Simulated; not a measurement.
These are results of an electronic-structure code, DFT PBE, scalar-relativistic, plane waves, PAW, not measurements. All cells share a 420 eV cutoff and Γ-centred k meshes spaced at most about 0.3 Å⁻¹ (about 0.25 or finer for metals, 2π included). Spin is collinear in cells that carry moments; the others ran without spin or lost their moments.

These are static total energies at zero pressure.

Task: Order these relaxed structures of VMoSe4 by energy, lowest first, with the energy over the lowest of them.
A. (no moments) Space group P-3m1 (No. 164), trigonal, a = 3.314 Å, c = 14.223 Å. Around V lie 6 Se at 2.48 Å; Mo is surrounded by 6 Se at 2.56 Å; Se on its first site is surrounded by 3 Mo at 2.56 Å; Se on its second site has 3 V at 2.48 Å.
B. (parallel moments up to 0.9 μB) Space group P-6m2 (No. 187), hexagonal, a = 3.330 Å, c = 15.098 Å. Around V lie 6 Se at 2.50 Å; Mo has 6 Se at 2.54 Å; around Se on its first site lie 3 Mo at 2.54 Å; around Se on its second site lie 3 V at 2.50 Å.

Result: B (0 meV/atom), A (128 meV/atom). Counting Se atoms around Mo and V (those within 1.25 times the shortest such distance or 1.15 times the sum of covalent radii, 1.27 where that leaves under three): B has V 6, Mo 6; A has V 6, Mo 6. Both come from invented guesses.

No dispersion correction is applied, so the spacing and binding between layers, chains or molecules are poorly described (P-6m2, P-3m1), and this can change margins and order among such cells. In P-3m1 an odd number of electrons in the primitive cell allows no gap without spin; a larger cell or a magnetic state could open one. No Hubbard U is applied to the 3d shell of V. The magnetic state reached may not be the lowest. Cells relaxed within their symmetry can be saddle points. Some types were kept out of the candidates beforehand, so the set may lack a known form.
